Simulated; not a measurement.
Input

```yaml
crystal:
  lattice:
    - [-2.144266058, 2.495212145, 1.3062973577]
    - [2.495212145, -2.144266058, 1.3062973577]
    - [2.4692070931, 2.4692070931, -0.6635389566]
  atoms:
    - { symbol: Ir, position: [0.0220258606, 0.9779741394, 1.0] }
    - { symbol: Ir, position: [0.7279741394, 0.2720258606, 0.5] }
hamiltonian:
  xc: r2scan
  pseudopotentials:
    kind: paw
    paw:
      Ir: "pseudopotentials/Ir.paw"
basis:
  ecutwfc: 500
  fft_grid_basis: typed
kpoints:
  mp_grid: { grid: [21, 21, 15], shift: [0, 0, 0] }
magnetization:
  spin_polarized: false
scf:
  occupations: { method: fermi_dirac, width: 0.1 }
```

Output

```
Warning: 4 symmetry operations that the atoms keep within the bar at which the run's group was sought (crystal.symmetry.tolerance 1.0e-5, or twice it) were not taken beside the 4 unitary ones that the detection took (of a slab, those that keep its plane). If the more symmetric cell is meant, write the vectors of crystal.lattice to more decimals, or, with the positions in fractional coordinates, give it by lengths and angles (which lays the cell in the standard orientation, to which the deck's other Cartesian keys then refer), with the lengths that are meant to be equal typed equal, the angles likewise, and each angle that the symmetry fixes typed at its exact value (of a frozen-density pass: in the run whose state it reads). The detection then takes those 4 too, where the atoms keep them as a group. The lattice (crystal.lattice as typed, or as saved on a frozen-density pass laid at its state's geometry) misses each of them by more than the tolerance, the farthest off changing a squared length by the fraction 9.3e-5. The run does not impose them: its cell is that one, or, where this deck is also told that its lattice was moved onto its group, that cell laid onto the operations that were taken. If the cell is strained on purpose, what lies past the tolerance is rightly left out.
Engine: dft, x86_64-unknown-linux-gnu
Pseudopotentials: kind: paw
Pseudopotential: Ir, paw, valence charge 17, recommended cutoff 500 eV (meta_gga) 
Functional definition: r2SCAN
  parameter k0 = 0.174
  parameter k1 = 0.065
  parameter a1 = 4.9479
  exchange = r2scan_x(k0 = k0, k1 = k1, a1 = a1)
  correlation = r2scan_c
Crystal: 2 atoms, lattice volume = 31.010 Å³
Basis set: ecut = 500 eV, 799 PW (Γ), exchange–correlation on 108×108×108 points (64 copies of the dense FFT grid, shifted against one another)
Bands: 21, of which v1, the nominal top of the filled ones, is band 17 counted from 1 (16 counted from 0)
Symmetry: 4 space group operations
Space group: C2/c (ITA 15), of the structure as read, at distance tolerance 3.1e-5 Å
k-points: 1738 of 6615
Non-local potential: Ir, projectors of the file, l = 0: 3, l = 1: 2, l = 2: 2, l = 3: 1
PAW form: soft (Blöchl's): semilocal exchange-correlation on the pseudo side does not see the compensation charge
PAW frozen core: Ir, regenerated for the run's functional (the file was generated under x = pbe(κ = 0.804, μ = 0.2195149727645171), c = pbe(β = 0.06672455060314922))
PAW one-centre angular grid: Ir, 590 points (default); XC on 160 Gauss nodes
Initial density: superposition of atomic densities (neutral atoms: chi_scale 0, normalization atom), corrected by the library's trained network
Initial wavefunctions: pseudopotential atomic-orbital guess
Functional: x = r2scan, c = r2scan; τ floored in thin density (d = 2e-4 eV/Å³)
SCF iter   1: F=—  HF=-23896.508121 eV  |F-HF|=—  |Δ(HF+E_count)|=         —  Δρ=1.43e-2  dr2=2.93e-2  dr2_τ=6.73e-2  ethr=1.77e-3  ⟨swp⟩=5.4  Hψ=146649  notcnv=0
SCF iter   2: F=—  HF=-23896.572467 eV  |F-HF|=—  |Δ(HF+E_count)|=   6.43e-2  Δρ=8.92e-3  dr2=1.33e-2  dr2_τ=9.06e-4  ethr=8.63e-5  ⟨swp⟩=2.1  Hψ=70286  notcnv=0
SCF iter   3: F=—  HF=-23896.575488 eV  |F-HF|=—  |Δ(HF+E_count)|=   3.02e-3  Δρ=1.64e-3  dr2=4.99e-4  dr2_τ=1.73e-4  ethr=3.92e-5  ⟨swp⟩=2.0  Hψ=52329  notcnv=0
SCF iter   4: F=—  HF=-23896.575582 eV  |F-HF|=—  |Δ(HF+E_count)|=   9.49e-5  Δρ=6.22e-4  dr2=1.20e-4  dr2_τ=1.95e-5  ethr=1.47e-6  ⟨swp⟩=2.4  Hψ=61191  notcnv=0
SCF iter   5: F=—  HF=-23896.575608 eV  |F-HF|=—  |Δ(HF+E_count)|=   2.58e-5  Δρ=2.90e-4  dr2=2.87e-5  dr2_τ=8.46e-7  ethr=3.54e-7  ⟨swp⟩=2.3  Hψ=52365  notcnv=0
SCF iter   6: F=—  HF=-23896.575618 eV  |F-HF|=—  |Δ(HF+E_count)|=   1.03e-5  Δρ=8.42e-5  dr2=2.52e-6  dr2_τ=7.08e-8  ethr=8.45e-8  ⟨swp⟩=2.0  Hψ=52074  notcnv=0
SCF iter   7: F=-23896.575619 eV  HF=-23896.575619 eV  |F-HF|=2.76e-9  |Δ(HF+E_count)|=   8.62e-7  Δρ=1.54e-5  dr2=7.97e-8  dr2_τ=4.63e-9  ethr=2.94e-10  ⟨swp⟩=1.7  Hψ=101325  notcnv=0
SCF 1 converged in 7 iterations: F = -23896.575619 eV  dr2 = 7.97e-8
SCF converged after 7 iterations
Free energy (F): -23896.575619 eV
Harris-Foulkes:  -23896.575619 eV  (|F-HF|=2.76e-9)
Internal energy: -23896.511212 eV  (E = F + TS)
E sigma→0 (E₀):  -23896.543416 eV
Entropy (-TS):   -0.064407 eV (-32.204 meV/atom)
Fermi energy:    22.469223 eV
--- Per-component energies (eV) ---
  E_band       = -285.187783
  E_kinetic    = 1246.165690
  E_local      = -2464.283276  (includes V_loc(G=0)·N_el)
  E_nonlocal   = 149.764947
  E_hartree    = 943.684529
  E_xc         = -509.762648
  E_vxc        = -665.297072  (∫ρ·V_xc dr)
  E_paw        = -18499.924650  (= ΣΔE_a)
  E_vpaw       = -480.230015  (= ΣTr[D̂ρ^β])
  E_aug_tail   = -0.000036  (compensation charges beyond the density's cutoff)
  E_vtau       = 41.335724  (kinetic-family band-sum trace: ∫τ·v_τ [+ j·A + Jᵃ·Aᵃ] dr)
  E_ewald      = -4761.521980
  E_core_change = -0.633787  (= ΣΔE_core)
  E_smearing   = -0.064407  (= −TS)
  E_closure    = 0.000000  (closes the sum)
  Σ components = -23896.575619   (vs F -23896.575619, Δ=0.00e0)
```

Command:

```sh
dft run input.yaml --threads 1 --pin off --max-ram 3584MiB --backend cpu --events-out ev --progress --plain --runs-dir out
```

On 1 thread of Intel(R) Xeon(R) Platinum 8259CL CPU @ 2.50GHz (Skylake/Cascade Lake) (shared host) this took about 130 s of wall time and 130 s of CPU time.
